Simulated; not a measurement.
The calculation used an electronic-structure code, DFT PBE, scalar-relativistic, plane waves, PAW. All cells share a 420 eV cutoff and Γ-centred k meshes spaced at most about 0.3 Å⁻¹ (about 0.25 or finer for metals, 2π included). No spin polarisation.

These are static total energies at zero pressure.

**Question.** Order these relaxed structures of SiSn7 by energy, lowest first, with the energy over the lowest of them.
A. Space group Im-3m (No. 229), cubic, a = 7.476 Å. Si is surrounded by 8 Sn at 3.24 Å and 6 Sn at 3.74 Å; Sn on a site of symmetry 4/mmm is surrounded by 8 Sn at 3.24 Å, 2 Si at 3.74 Å and 4 Sn at 3.74 Å; Sn on a site of symmetry -3m has 2 Si at 3.24 Å, 6 Sn at 3.24 Å and 6 Sn at 3.74 Å.
B. Space group P-6m2 (No. 187), hexagonal, a = 6.720 Å, c = 5.390 Å. Around Si lie 12 Sn at 3.26–3.36 Å; Sn on a site of symmetry mm2 is surrounded by 10 Sn at 3.32–3.40 Å and 2 Si at 3.36 Å; Sn on a second site of symmetry mm2 has 10 Sn at 3.19–3.53 Å and 2 Si at 3.26 Å; Sn on a site of symmetry -6m2 is surrounded by 12 Sn at 3.33–3.36 Å.
C. Space group P6/mmm (No. 191), hexagonal, a = 6.420 Å, c = 6.037 Å. Around Si lie 2 Sn at 3.02 Å and 6 Sn at 3.21 Å; Sn on a site of symmetry mmm has 2 Sn at 3.02 Å and 6 Sn at 3.21 Å; around Sn on a site of symmetry 6/mmm lie 2 Si at 3.02 Å and 6 Sn at 3.21 Å; Sn on a second site of symmetry mmm has 2 Sn at 3.02 Å, 2 Si at 3.21 Å and 4 Sn at 3.21 Å.
D. Space group P-43m (No. 215), cubic, a = 6.506 Å. Around Si lie 4 Sn at 2.69 Å; Sn on a site of symmetry 3m is surrounded by 1 Si at 2.69 Å and 3 Sn at 2.86 Å; Sn on a site of symmetry -42m has 4 Sn at 2.86 Å.

**Answer.** D (0 meV/atom), C (96 meV/atom), B (128 meV/atom), A (145 meV/atom). Counting Sn atoms around Si (those within 1.25 times the shortest such distance or 1.15 times the sum of covalent radii, 1.27 where that leaves under three; a plus sign parts nearer from farther groups; the shortest distance is added where it exceeds 1.18 times the sum of covalent radii): D has Si 4; C has Si 8 from 3.0 Å; B has Si 12 from 3.3 Å; A has Si 8+6 from 3.2 Å. All come from invented guesses. Even the lowest of the cells shown lies +0.06 eV/atom against the elements.

The k mesh leaves some 4 meV/atom of noise in the energy of each metallic cell. Cells relaxed within their symmetry can be saddle points. Some candidate types were left out of the draw beforehand, so a known form may be missing.
